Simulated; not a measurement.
Computed with an electronic-structure code, DFT PBE, scalar-relativistic, plane waves, PAW. All cells share a 420 eV cutoff and Γ-centred k meshes spaced about 0.3 Å⁻¹ or finer (0.25 for metals, 2π included). No spin polarisation.

All energies are static (0 K, no zero-point motion).

Compare these two cells of YLuO, each relaxed at this level.

A.

```
Y Lu O
1.0
     3.55292    0.00000    0.00000
     0.00000    3.55292    0.00000
     0.00000    0.00000    4.52928
Y Lu O
1 1 1
Direct
  0.00000 0.00000 0.00000
  0.50000 0.50000 0.50000
  0.50000 0.50000 0.00000
```

B.

```
Y Lu O
1.0
     4.54249    0.00000    0.00000
     0.00000    4.54249    0.00000
     0.00000    0.00000    6.33700
Y Lu O
2 2 2
Direct
  0.00000 0.00000 0.00000
  0.50000 0.50000 0.00000
  0.00000 0.50000 0.56806
  0.50000 0.00000 0.43194
  0.00000 0.50000 0.90713
  0.50000 0.00000 0.09287
```

Question: Which would you expect to be lower, and how large is the difference?

Answer: A is lower, by 20 meV/atom. A has space group P4/mmm (No. 123), 19.1 Å³/atom and no gap on its mesh; B has space group P4/nmm (No. 129), 21.8 Å³/atom and a gap of 0.07 eV. Counting O atoms around Lu and Y (those within 1.25 times the shortest such distance or 1.15 times the sum of covalent radii), A has Y 4, Lu 2 and B has Y 4, Lu 1. The denser one is the lower, and pressure would at first widen the difference. Both come from trial cells of a structure search, whose lowest cell (P-3m1, 23.0 Å³/atom) lies 32 meV/atom below the lower of the two.

The k mesh leaves some 4 meV/atom of noise in the energy of each metallic cell. Small gaps are read on the mesh alone, and bands can cross between its points. Cells relaxed within their symmetry can be saddle points. Some types were kept out of the candidates beforehand, so the set may lack a known form.

Time and hardware: 3 of the runs behind this (PBE cell relaxation; inputs of 3 to 6 atoms) needed 37 s to 3.5 min of wall time each, on one thread of Intel Xeon at 2.7 GHz. Launch command: `dft run input.yaml --threads 1 --pin off --max-ram 2560MiB --backend cpu --events-out ev --progress --plain --runs-dir out`. The hosts were shared with other jobs. The program was a development build.
